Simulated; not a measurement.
This AlAgC6N6 structure is the end of a relaxation. The cell was found from a structure generator's guess, not taken from experiment.

Method: DFT PBE, scalar-relativistic, plane waves, PAW. Cutoff 420 eV, Γ-centred mesh, Gaussian smearing, collinear spin.

```
Al Ag C N
1.0
     0.00000    5.35418    5.35418
     5.35418    0.00000    5.35418
     5.35418    5.35418    0.00000
Al Ag C N
1 1 6 6
Direct
  0.50000 0.50000 0.50000
  0.00000 0.00000 0.00000
  0.79302 0.20698 0.20698
  0.20698 0.79302 0.20698
  0.20698 0.20698 0.79302
  0.20698 0.79302 0.79302
  0.79302 0.20698 0.79302
  0.79302 0.79302 0.20698
  0.68448 0.31552 0.31552
  0.31552 0.68448 0.31552
  0.31552 0.31552 0.68448
  0.31552 0.68448 0.68448
  0.68448 0.31552 0.68448
  0.68448 0.68448 0.31552
```

Energies over the elements count from the elements' standard structures at the same level (N₂ as a molecule), with no fitted energy shifts.

(1) What space group does it have?

(2) How far does it lie from the elements in energy?

(3) Is it a metal?

(4) Which magnetic moments does it keep?

(5) From what recipe could a structure generator have reached it?

Answers

(1) Fm-3m (No. 225). Conventional cell: a = 10.708 Å. Around Al lie 6 N at 1.98 Å; Ag has 6 C at 2.22 Å; C has 1 N at 1.16 Å and 1 Ag at 2.22 Å; N is surrounded by 1 C at 1.16 Å and 1 Al at 1.98 Å.

(2) +0.465 eV/atom. The separate elements lie lower, so it is unstable against them.

(3) No, the gap on the 6×6×6 mesh is 0.57 eV.

(4) 0.14 μB per atom net, the space between the atoms included; by site: Ag 0.7 μB.

(5) One such recipe: cyanide-bridged rock-salt net of two metals, 0 guest cations a cell (Fm-3m, No. 225). Other recipes can lead to the same cell.

The last run used collinear spin, a 6×6×6 mesh for its 14-atom cell and Gaussian smearing of 0.02 eV. Kohn–Sham gaps at this level usually fall short of measured ones. The reference form of C is held partly by dispersion forces, which this level lacks. Another magnetic order may lie lower. A structure relaxed within its symmetry needn't be a true minimum.

Wall-clock times with 14 atoms in the input, where recorded: PBE single point, 53 s; PBE cell relaxation (2 runs), 3.7 to 4.2 min each. They ran on one thread of Arm Neoverse N1. Launch command: `dft run input.yaml --threads 1 --pin off --max-ram 2560MiB --backend cpu --events-out ev --progress --plain --runs-dir out`. Each time covers all that its run computed. The hosts were shared with other jobs. The program was a development build.
